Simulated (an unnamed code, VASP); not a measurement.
# BAs5: VASP beside the unnamed code

The input INCAR:

```
SYSTEM = BAs5
PREC = Accurate
ENCUT = 600
EDIFF = 1E-7
ISMEAR = 0
SIGMA = 0.1
LREAL = .False.
LASPH = .True.
NELM = 80
ALGO = Normal
ISIF = 3
LWAVE = .False.
LCHARG = .False.
GGA = PE
IBRION = 2
NSW = 90
EDIFFG = -0.04
```

KPOINTS

```
regular mesh
0
Gamma
  4 4 4
  0 0 0
```

Contents of POSCAR:

```
BAs5
1.0
    0.0000000000      4.0260626700      4.0260626700
    4.0260626700      0.0000000000      4.0260626700
    4.0260626700      4.0260626700      0.0000000000
B As
1 5
Direct
    0.0000000000      0.0000000000      0.0000000000
    0.7500000000      0.7500000000      0.7500000000
    0.5969491100      0.5969491100      0.5969491100
    0.5969491100      0.5969491100      0.2091526600
    0.5969491100      0.2091526600      0.5969491100
    0.2091526600      0.5969491100      0.5969491100
```

Input for the unnamed code:

```yaml
crystal:
  lattice:
    - [0.0, 4.02606267, 4.02606267]
    - [4.02606267, 0.0, 4.02606267]
    - [4.02606267, 4.02606267, 0.0]
  atoms:
    - { symbol: B, position: [0.0, 0.0, 0.0] }
    - { symbol: As, position: [0.75, 0.75, 0.75] }
    - { symbol: As, position: [0.59694911, 0.59694911, 0.59694911] }
    - { symbol: As, position: [0.59694911, 0.59694911, 0.20915266] }
    - { symbol: As, position: [0.59694911, 0.20915266, 0.59694911] }
    - { symbol: As, position: [0.20915266, 0.59694911, 0.59694911] }
basis:
  ecutwfc: 420
kpoints:
  mp_grid: { grid: [4, 4, 4] }
hamiltonian:
  xc: pbe
scf:
  occupations: { method: gaussian, width: 0.1 }
  lower_state_search: "off"
output:
  forces: true
  stress: true
  eigenvalues: true
relax:
  adjacent_minimum: "off"
  f_tol: 0.04
  max_steps: 70
  cell: { stress_tol: 0.4 }
```

Alike in both runs: task relaxation of cell and atoms; functional PBE; k mesh 4 × 4 × 4; occupations gaussian, width 0.1 eV; no spin polarisation.

|  | VASP | unnamed code |
| --- | --- | --- |
| version | VASP 6.6.1 | unnamed code |
| potentials or method | VASP PAW PBE potentials, release 64 (B, As) | scalar-relativistic, plane waves, PAW |
| plane-wave cutoff (eV) | 600 | 420 |
| valence electrons in the cell | 28 | 78 |

The unnamed code gave:

```
gap on the k mesh at the Fermi level, each at its own relaxed structure (eV) : none
relaxed volume (Å³/atom)                                                     : 37.86
relaxed cell length with the largest relative difference (Å)                 : 6.849
energy change over the relaxation (meV/atom)                                 : -1412
```

Q: Which values does VASP return?

A: gap on the k mesh at the Fermi level, each at its own relaxed structure (eV): none; relaxed volume (Å³/atom): 37.75; relaxed cell length with the largest relative difference (Å): 6.842; energy change over the relaxation (meV/atom): -1458.

A gap of «none» marks a metal or a gap that the smearing closes. The two sets of potentials don't hold the same shells in valence.

Caveats: the volume moved by over 15 % (VASP).

Run times:

|  | VASP | unnamed code |
| --- | --- | --- |
| wall time | not given | 113 s |
| run on | 1 core | 1 thread |
| processor | Intel Xeon 6975P-C (Granite Rapids) | Intel Xeon at 2.5 GHz (Skylake/Cascade Lake) |
| launch command | `mpirun -np 1 vasp_std > vasp.out` | `dft run input.yaml --threads 1 --pin off --max-ram 2560MiB --backend cpu --events-out ev --progress --plain --runs-dir out` |

Each run was timed once on a shared host, so it is rough. The unnamed code's time covers its whole relaxation, of 11 steps. The unnamed code was a development build.
